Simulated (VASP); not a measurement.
# KCl: convergence, molecular dynamics at constant energy

KCl, Fm-3m (no. 225), 8 atoms in the cell. LDA, molecular dynamics; PAW potentials K_pv, Cl (LDA set). VASP 6.6.1.

Wanted: spread of the conserved energy within 0.5 meV/atom; rise of the mean potential energy above the start within 2 meV/atom; mean pressure within 0.5 GPa.

Ensemble: NVE; Starting temperature (K): 1000.

POSCAR:
```
KCl
1.0
    6.2929400000      0.0000000000      0.0000000000
    0.0000000000      6.2929400000      0.0000000000
    0.0000000000      0.0000000000      6.2929400000
K Cl
4 4
Direct
    0.0000000000      0.0000000000      0.0000000000
    0.0000000000      0.5000000000      0.5000000000
    0.5000000000      0.0000000000      0.5000000000
    0.5000000000      0.5000000000      0.0000000000
    0.5000000000      0.0000000000      0.0000000000
    0.5000000000      0.5000000000      0.5000000000
    0.0000000000      0.0000000000      0.5000000000
    0.0000000000      0.5000000000      0.0000000000
```

The series start from Time step (fs): 2; Precision and projection: Accurate, reciprocal space; k mesh: 2 × 2 × 2, shifted; Extrapolation between steps: IWAVPR 12, NELMIN 4. Each series keeps the choices made before it, and each single choice may use up half of a tolerance.

## Time step (fs)

| Time step (fs) | Spread of the conserved energy (meV/atom) | Rise of the mean potential energy above the start (meV/atom) | Mean pressure (GPa) |
|---|---|---|---|
| 6 | 0.39 | 44.3 | -1.73 |
| 4 | 0.18 | 46.2 | -1.73 |
| 3 | 0.18 | 47.2 | -1.74 |
| 2 | 0.07 | 47.2 | -1.74 |
| 1 (reference) | 0.04 | 47.7 | -1.74 |

Chosen: 3, the loosest value from which every tighter one stays within half of the tolerance.

## Precision and projection

| Precision and projection | Spread of the conserved energy (meV/atom) | Rise of the mean potential energy above the start (meV/atom) | Mean pressure (GPa) |
|---|---|---|---|
| Accurate, reciprocal space | 0.18 | 47.2 | -1.74 |
| Accurate, Auto | 0.18 | 47.1 | -1.74 |
| Normal, Auto | 0.16 | 47.1 | -1.74 |
| Single, Auto | 0.19 | 47.1 | -1.74 |
| Low, On | 18.33 | 36.2 | -1.55 |

Chosen: Normal, Auto; it ran faster than the first row here, though the host's load varied.

## k mesh

| k mesh | Spread of the conserved energy (meV/atom) | Rise of the mean potential energy above the start (meV/atom) | Mean pressure (GPa) | Time (s) |
|---|---|---|---|---|
| 1 × 1 × 1 | 0.07 | -3.7 | 3.26 | 8.3 |
| 2 × 2 × 2, shifted | 0.16 | 47.1 | -1.74 | 20 |
| 3 × 3 × 3, Γ-centred | 0.15 | 46.5 | -1.68 | 44 |
| 4 × 4 × 4, shifted (reference) | 0.15 | 46.5 | -1.68 | 77 |

Chosen: 2 × 2 × 2, shifted.

## Extrapolation between steps

| Extrapolation between steps | Spread of the conserved energy (meV/atom) | Rise of the mean potential energy above the start (meV/atom) | Mean pressure (GPa) | Time (s) |
|---|---|---|---|---|
| IWAVPR 12, NELMIN 4 | 0.16 | 47.1 | -1.74 | 20 |
| NELMIN 2 | 0.22 | 47.2 | -1.74 | 17 |
| MAXMIX 40 | 0.10 | 47.1 | -1.74 | 17 |
| IWAVPR 11 | 0.13 | 47.1 | -1.75 | 21 |
| IWAVPR 0 | 0.15 | 47.1 | -1.74 | 23 |
| IWAVPR 13 | 0.25 | 47.2 | -1.74 | 19 |

Chosen: IWAVPR 12, NELMIN 4; no other choice that stays within half of the tolerance saves 30 % of the time.

## All choices together

| Input | Spread of the conserved energy (meV/atom) | Rise of the mean potential energy above the start (meV/atom) | Mean pressure (GPa) | Time (s) |
|---|---|---|---|---|
| default tags, one k point, 3 fs step (naive) | 0.33 | 21.4 | 4.33 | 11 |
| chosen settings | 0.16 | 47.1 | -1.74 | 20 |
| reference settings throughout | 0.05 | 47.0 | -1.68 | 207 |

The tolerance is met.

## The input

INCAR:
```
ALGO = Normal ; ANDERSEN_PROB = 0.0
EDIFF = 1E-5 ; ENCUT = 260
GGA = CA ; IBRION = 0
ISIF = 2 ; ISMEAR = 0
ISYM = 0 ; KPAR = 4
LASPH = True ; LCHARG = False
LREAL = Auto ; LWAVE = False
MDALGO = 1 ; NELM = 60
NELMIN = 4 ; NSW = 27
POTIM = 3.0 ; PREC = Normal
RANDOM_SEED = 707842 0 0 ; SIGMA = 0.05
TEBEG = 1000
```

KPOINTS:
```
Automatic mesh
0
Monkhorst-Pack
  2 2 2
  0 0 0
```

Commands:
```
cat potpaw_LDA.64/K_pv/POTCAR potpaw_LDA.64/Cl/POTCAR > POTCAR
mpirun -np 4 vasp_std > vasp.out
```

Limits: 81 fs of 8 atoms are too short for converged averages; so short a run can't show a slow drift of the energy.

The chosen input took VASP 6.6.1 20 s on 4 cores (Intel Xeon 6975P-C (Granite Rapids)), a shared host.

## An input that fails: time step far too long

It runs to its end, but against the unchanged starting input it is off by 0.98 meV/atom in the spread of the conserved energy, 3.6 meV/atom in the rise of the mean potential energy above the start, 0.01 GPa in the mean pressure.

Changes against the starting input:
```
- NSW = 40
- POTIM = 2.0
+ NSW = 8
+ POTIM = 10.0
```
